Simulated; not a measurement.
This input for TiAs2 in the CdI2-type structure was spoiled on purpose:

```yaml
crystal:
  lattice:
    - [3.199775020257, -2.886762245688e-11, 0.0]
    - [-1.599887510103, 2.771086453952, 0.0]
    - [0.0, 0.0, 6.107474573]
  atoms:
    - { symbol: Ti, position: [0.0, 0.0, 0.0], spin: 2.0 }
    - { symbol: As, position: [0.3333333333333, 0.6666666666667, 0.3041090779] }
    - { symbol: As, position: [0.6666666666667, 0.3333333333333, 0.6958909221] }
basis:
  ecutwfc: 420
  ecutrho_ratio: 4
kpoints:
  mp_grid: { grid: [12, 12, 6] }
hamiltonian:
  xc: pbe
scf:
  occupations: { method: gaussian, width: 0.05 }
  max_iter: 100
output:
  forces: true
  stress: true
```

Launched as:
```sh
dft run input.yaml --threads 2 --pin off --max-ram 2662MiB --backend cpu --events-out ev --progress --plain --runs-dir out
```

**Question.** What is wrong with it?

**Answer.** A moment without spin polarisation. Against the sound input: crystal.atoms[0].spin: 2.0 (the cap on iterations is only a precaution).

What the program printed:

```
Error: inconsistent input (magnetization.spin_polarized): false but per-atom `spin:`, `per_species`, `initial_magnetization`, `magnetic_field`, or `spin_locking` is set
```

The input was refused before any iteration. Cost: 0.03 s on 2 threads of Arm Neoverse V1 (shared host), peak memory 0.03 GiB. The run before the change (PBE, 420 eV, 12×12×6 mesh) gave:

| run | P (GPa) | gap on the mesh (eV) | cell moment (μB) | largest force component (eV/Å) |
| --- | --- | --- | --- | --- |
| sound | 0.0 | metal | – | 0.000 |

The start was a prototype's sites filled with these elements, not a measured cell.
